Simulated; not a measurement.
Polymorphs of HfAl3N4

The calculation used DFT PBE, scalar-relativistic, plane waves, PAW. Settings: cutoff 420 eV, Γ-centred meshes spaced at most about 0.3 Å⁻¹, and about 0.25 Å⁻¹ or finer for metals (2π included), Gaussian smearing. No spin polarisation.

Formation energies are uncorrected and refer to the elements' standard structures at the same level (N₂ as a molecule).

Temperature and zero-point effects are left out. Only the structures computed here compete, so a lower one can exist. These runs have no spin–orbit coupling, which can matter for Hf. A magnetic state wasn't ruled out in cells without spin, among them P-4m2, P4/mmm, Pm-3m, P-6m2.

Invented guesses were relaxed alike, and ends that match in structure were merged. ΔE counts from the first row. Coordination counts N atoms around Al and Hf (those within 1.25 times the shortest such distance or 1.15 times the sum of covalent radii). The ends were matched against large subsets of the Crystallography Open Database and the Materials Project, so a missing match doesn't prove that a structure is unreported.

| # | reached from | type and space group | atoms | Å³/atom | coordination | ΔE (meV/atom) | gap on mesh (eV) | in databases |
| --- | --- | --- | --- | --- | --- | --- | --- | --- |
| 1 | Hf and Al ordered on zinc blende sites | P-4m2 (No. 115) | 8 | 11.8 | Hf 4, Al 4 | 0 | 0.00 | no match |
| 2 | Hf and Al ordered on rock salt sites | P4/mmm (No. 123) | 8 | 9.6 | Hf 6, Al 6 | 84 | 0.00 | no match |
| 3 | Hf and Al ordered on rock salt sites | Pm-3m (No. 221) | 8 | 9.7 | Hf 6, Al 6 | 197 | 0.00 | no match |
| 4 | Hf/Al ordered on a cell of HfN | P-6m2 (No. 187) | 8 | 9.8 | Hf 6, Al 6 | 390 | 0.00 | no match |

The lowest: Space group P-4m2 (No. 115), tetragonal, a = 3.230 Å, c = 9.043 Å. Around Hf lie 4 N at 2.09 Å; Al on a site of symmetry -4m2 has 4 N at 1.93 Å; Al on a site of symmetry 2mm has 4 N at 1.93–1.94 Å; N on its first site is surrounded by 4 Al at 1.93 Å; around N on its second site lie 2 Al at 1.94 Å and 2 Hf at 2.09 Å. Its energy over the elements is −1.18 eV/atom. A negative formation energy is needed for stability but isn't enough: competing phases decide. An observed structure of this formula, if there is one, may be missing.

```cif
data_structure
_symmetry_space_group_name_H-M 'P-4m2'
_symmetry_Int_Tables_number 115
_cell_length_a 3.2296
_cell_length_b 3.2296
_cell_length_c 9.0431
_cell_angle_alpha 90.000
_cell_angle_beta 90.000
_cell_angle_gamma 90.000
_cell_volume 94.32
loop_
_atom_site_label
_atom_site_type_symbol
_atom_site_symmetry_multiplicity
_atom_site_Wyckoff_symbol
_atom_site_fract_x
_atom_site_fract_y
_atom_site_fract_z
_atom_site_occupancy
Hf1 Hf 1 d 0.00000 0.00000 0.50000 1
Al1 Al 1 a 0.00000 0.00000 0.00000 1
Al2 Al 2 f 0.50000 0.50000 0.23409 1
N1 N 2 g 0.50000 0.00000 0.11677 1
N2 N 2 g 0.00000 0.50000 0.35288 1
```

The second: Space group P4/mmm (No. 123), tetragonal, a = 3.015 Å, c = 8.470 Å. Hf has 4 N at 2.13 Å, 2 N at 2.27 Å, 4 Hf at 3.01 Å and 8 Al at 3.10 Å; Al on a site of symmetry 4mm has 1 N at 1.99 Å, 5 N at 2.13–2.25 Å, 8 Al at 2.91–3.01 Å and 4 Hf at 3.10 Å; Al on a site of symmetry 4/mmm is surrounded by 2 N at 1.96 Å and 4 N at 2.13 Å; around N on a site of symmetry 4/mmm lie 2 Al at 1.99 Å and 4 Al at 2.13 Å; 2 more sites not described. Counting N atoms around Al and Hf, the first has Hf 4, Al 4 and the second has Hf 6, Al 6. Cells relaxed within their symmetry can be saddle points. Some types were kept out of the candidates beforehand, so the set may lack a known form.
